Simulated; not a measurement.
# NiCl2, rutile type: two electronic states of one cell

An SCF can end in more than one state. Here NiCl2, rutile type, a known structure type filled with other elements, at an estimated volume, is run from each state found earlier: which lies lowest, and what else changes?

Computed, not measured: unnamed code, DFT, PBE, with U_eff = 3.07 eV on Ni d, plane waves, PAW.

### 1 The cell

It takes space group P4_2/mnm (No. 136, tetragonal). Conventional cell: a = 5.549 Å, b = 5.549 Å, c = 3.648 Å, α = 90.00°, β = 90.00°, γ = 90.00°. Ni (site symmetry mmm) has 6 Cl at 2.39 Å as nearest neighbours. Cl (site symmetry m2m) has 3 Ni at 2.39 Å as nearest neighbours.

As a file:

```xyz
6
Lattice="5.5494 0.0000 0.0000 0.0000 5.5494 0.0000 0.0000 0.0000 3.6479" Properties=species:S:1:pos:R:3 pbc="T T T"
Ni    0.0000    0.0000    0.0000
Ni    2.7747    2.7747    1.8240
Cl    1.6870    1.6870    0.0000
Cl    3.8624    3.8624    0.0000
Cl    4.4617    1.0877    1.8240
Cl    1.0877    4.4617    1.8240
```

The states: A, Ni1 up, Ni2 up (collinear spin); B, Ni1 up, Ni2 down (collinear spin). Each run reads its own saved solution as saved_state.

### 2 State A: the run

Contents of input.yaml:

```yaml
crystal:
  lattice:
    - [5.54941374, 0.0, 0.0]
    - [0.0, 5.54941374, 0.0]
    - [0.0, 0.0, 3.64791643]
  atoms:
    - { symbol: Ni, position: [0.0, 0.0, 0.0], spin: 2.0 }
    - { symbol: Ni, position: [0.5, 0.5, 0.5], spin: 2.0 }
    - { symbol: Cl, position: [0.304, 0.304, 0.0] }
    - { symbol: Cl, position: [0.696, 0.696, 0.0] }
    - { symbol: Cl, position: [0.804, 0.196, 0.5] }
    - { symbol: Cl, position: [0.196, 0.804, 0.5] }
kpoints:
  mp_grid: { grid: [3, 3, 5], shift: [0.0, 0.0, 0.0] }
magnetization:
  spin_polarized: true
scf:
  occupations: { method: fermi_dirac }
  lower_state_search: "off"
  max_iter: 200
hamiltonian:
  pseudopotentials: { kind: paw }
  xc: pbe
  hubbard:
    projectors: all-electron-ortho-atomic
    sites: [{ species: Ni, l: d, u_eff: 3.07 }]
basis:
  ecutwfc: 420
  fft_grid_basis: typed
output:
  forces: true
  stress: true
  eigenvalues: true
  bader: true
  populations: true
  elf: true
  write_potential: true
  volumetric_format: npy
  dos:
    e_range: [-12, 8]
    de: 0.05
    projected: { site_lists: { Cl: [Cl], Ni: [Ni] } }
checkpoint:
  read: saved_state
```

### 4 Run from state B

Changes to input.yaml since step 2:

```diff
@@ -7,3 +7,3 @@
     - { symbol: Ni, position: [0.0, 0.0, 0.0], spin: 2.0 }
-    - { symbol: Ni, position: [0.5, 0.5, 0.5], spin: 2.0 }
+    - { symbol: Ni, position: [0.5, 0.5, 0.5], spin: -2.0 }
     - { symbol: Cl, position: [0.304, 0.304, 0.0] }
@@ -14,2 +14,13 @@
   mp_grid: { grid: [3, 3, 5], shift: [0.0, 0.0, 0.0] }
+  band_path:
+    path:
+      - [0.0, 0.0, 0.0]
+      - [0.0, 0.5, 0.0]
+      - [0.5, 0.5, 0.0]
+      - [0.0, 0.0, 0.0]
+      - [0.0, 0.0, 0.5]
+      - [0.0, 0.5, 0.5]
+      - [0.5, 0.5, 0.5]
+      - [0.0, 0.0, 0.5]
+    npoints: 7
 magnetization:
```

(Steps that only read results are left out.)

**Question.** What will these runs give? Wanted: for each run, free energy; largest site moment; size of the net moment; gap; pressure; largest force.

As calculated:

```
state  free energy (meV/atom)  largest site moment (μB)  size of the net moment (μB/cell)  gap (eV)  pressure (GPa)  largest force (eV/Å)  SCF cycles
    A                    29.3                      1.61                              4.00      1.23             4.0                  0.04          12
    B                     0.0                      1.53                              0.00      1.72             3.2                  0.03          11
```

**Reading.** State B lies lowest, 29.3 meV per atom under state A. Gaps that take in a band path and gaps read on the mesh alone aren't sampled alike. At the same volume their pressures differ by 0.8 GPa. Every run converged, so convergence alone does not show that a state is the lowest.

Keep in mind: gaps of Fe, Co and Ni magnets can come out low on these datasets.

Cost: of two timed runs behind this (inputs of 6 atoms), the shorter needed 64 s of wall time and the longer 71 s, on one thread (processor not recorded). The program was a development build.
